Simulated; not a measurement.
Theory: DFT PBE, scalar-relativistic, plane waves, PAW. All cells share a 420 eV cutoff and Γ-centred k meshes spaced about 0.3 Å⁻¹ or finer (0.25 for metals, 2π included). No spin polarisation.

This relaxed NbC2 cell comes from a structure search over trial cells.

```yaml
crystal:
  lattice:
    - [2.65353, -2.66111, 0.00000]
    - [2.65353, 2.66111, 0.00000]
    - [-0.68866, 0.00000, 5.94138]
  atoms:
    - { symbol: Nb, position: [0.57742, 0.42258, 0.25000] }
    - { symbol: Nb, position: [0.42258, 0.57742, 0.75000] }
    - { symbol: C, position: [0.47255, 0.11177, 0.91480] }
    - { symbol: C, position: [0.52745, 0.88823, 0.08520] }
    - { symbol: C, position: [0.88823, 0.52745, 0.58520] }
    - { symbol: C, position: [0.11177, 0.47255, 0.41480] }
```

Question: Does it survive phonon and random-displacement tests?

Answer: As far as tested, yes. The phonons on a 2×2×1 q mesh of the computed 6-atom cell show no imaginary mode. (Phonon run: 8×8×6 k mesh, Gaussian smearing of 0.10 eV.) After random moves of the atoms it relaxes back. The optical modes at Γ run from 205 to 1363 cm⁻¹. Nb has 6 C at 2.08–2.24 Å; C has 1 C at 1.38 Å and 3 Nb at 2.08–2.24 Å.

Phonons of metals hang on the k mesh and the smearing.

Wall time of the runs, where recorded: PBE cell relaxation (6 atoms), 45 s on one thread; PBE phonon run, 2.4 min on 3 threads. They ran on Intel Xeon 6975P-C (Granite Rapids). This isn't a like-for-like benchmark. The hosts were shared, and the program was a development build.
